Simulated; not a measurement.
Molecular dynamics on a 2×2×1 supercell (16 atoms) of MgZnTe2 (ordering on wurtzite), relaxed with r2SCAN. Forces come from PBE: a Langevin thermostat at fixed volume, 200 K, steps of 1 fs. Computed, non-magnetic; the trajectory is short and the cell small, so nothing here is a converged average. The structure comes from a prototype and may be hypothetical.

```yaml
crystal:
  lattice:
    - [8.8645512118, 0.0, 0.0]
    - [-4.4322756059, 7.6769265425, 0.0]
    - [0.0, 0.0, 7.3299550956]
  atoms:
    - { symbol: Mg, position: [0.1666666667, 0.3333333333, 0.0015623261] }
    - { symbol: Zn, position: [0.3333333333, 0.1666666667, 0.5007584051] }
    - { symbol: Te, position: [0.1666666667, 0.3333333333, 0.3847666169] }
    - { symbol: Te, position: [0.3333333333, 0.1666666667, 0.862912652] }
    - { symbol: Mg, position: [0.1666666667, 0.8333333333, 0.0015623261] }
    - { symbol: Zn, position: [0.3333333333, 0.6666666667, 0.5007584051] }
    - { symbol: Te, position: [0.1666666667, 0.8333333333, 0.3847666169] }
    - { symbol: Te, position: [0.3333333333, 0.6666666667, 0.862912652] }
    - { symbol: Mg, position: [0.6666666667, 0.3333333333, 0.0015623261] }
    - { symbol: Zn, position: [0.8333333333, 0.1666666667, 0.5007584051] }
    - { symbol: Te, position: [0.6666666667, 0.3333333333, 0.3847666169] }
    - { symbol: Te, position: [0.8333333333, 0.1666666667, 0.862912652] }
    - { symbol: Mg, position: [0.6666666667, 0.8333333333, 0.0015623261] }
    - { symbol: Zn, position: [0.8333333333, 0.6666666667, 0.5007584051] }
    - { symbol: Te, position: [0.6666666667, 0.8333333333, 0.3847666169] }
    - { symbol: Te, position: [0.8333333333, 0.6666666667, 0.862912652] }
kpoints:
  mp_grid: { grid: [3, 3, 2] }
hamiltonian:
  xc: pbe
scf:
  occupations: { method: fermi_dirac, width: 0.02 }
md:
  ensemble: nvt_langevin
  temperature: 200
  timestep: 1.0
  n_steps: 40
  initial_velocities: maxwell_boltzmann
  seed: 8187
```

Run as `dft run input.yaml --threads 4 --pin off --max-ram 3686MiB --backend cpu --events-out ev --progress --plain --runs-dir out`. It ended after 7.6 min on 4 threads of Arm Neoverse N1, with other jobs on the host, load about 0.9 per core; peak host memory 2 GiB.

```csv
step,t (fs),T (K),free energy F from step 0 (meV/atom),kinetic energy (meV/atom),largest force (eV/Å)
0,0,188,0.0,24.2,0.03
1,1,185,0.0,23.9,0.05
2,2,185,0.1,23.9,0.08
3,3,195,0.2,25.1,0.10
4,4,187,0.3,24.2,0.13
5,5,184,0.5,23.7,0.15
6,6,191,0.7,24.7,0.17
7,7,190,0.9,24.5,0.19
8,8,195,1.1,25.2,0.21
9,9,205,1.4,26.5,0.23
10,10,204,1.7,26.3,0.26
11,11,206,2.0,26.7,0.28
12,12,199,2.4,25.8,0.30
13,13,190,2.8,24.5,0.32
14,14,184,3.2,23.8,0.34
15,15,175,3.6,22.6,0.36
16,16,170,4.0,22.0,0.38
17,17,154,4.5,19.9,0.40
```

The temperature goes from 188 K to 154 K in 17 fs. The thermostat hasn't had time to restore it. By the last step the atoms have moved 0.04 Å in the root mean square, the drift of the whole cell taken out, 0.07 Å at most. The job's limit cut the run after 17 of 40 steps.

Positions (Å) and forces (eV/Å) at step 17:
```
Mg   0.053   2.587   0.026    -0.215  -0.007  -0.046
Zn   2.184   1.256   3.684     0.130   0.020  -0.133
Te   0.028   2.547   2.812    -0.139   0.137   0.024
Te   2.178   1.251   6.296     0.228   0.111   0.230
Mg  -2.167   6.398   0.000    -0.279  -0.064   0.117
Zn   0.009   5.133   3.660    -0.107  -0.104   0.023
Te  -2.213   6.406   2.824    -0.073  -0.161  -0.147
Te  -0.007   5.129   6.313     0.373   0.024   0.082
Mg   4.406   2.554   0.015    -0.021   0.027  -0.014
Zn   6.647   1.301   3.634     0.083  -0.089   0.213
Te   4.426   2.526   2.846    -0.106   0.170  -0.182
Te   6.660   1.311   6.348     0.025   0.145  -0.146
Mg   2.268   6.457   0.013    -0.189  -0.217   0.043
Zn   4.404   5.119   3.674     0.147  -0.084  -0.158
Te   2.210   6.385   2.855     0.053   0.148  -0.292
Te   4.435   5.126   6.286     0.087  -0.057   0.387
```
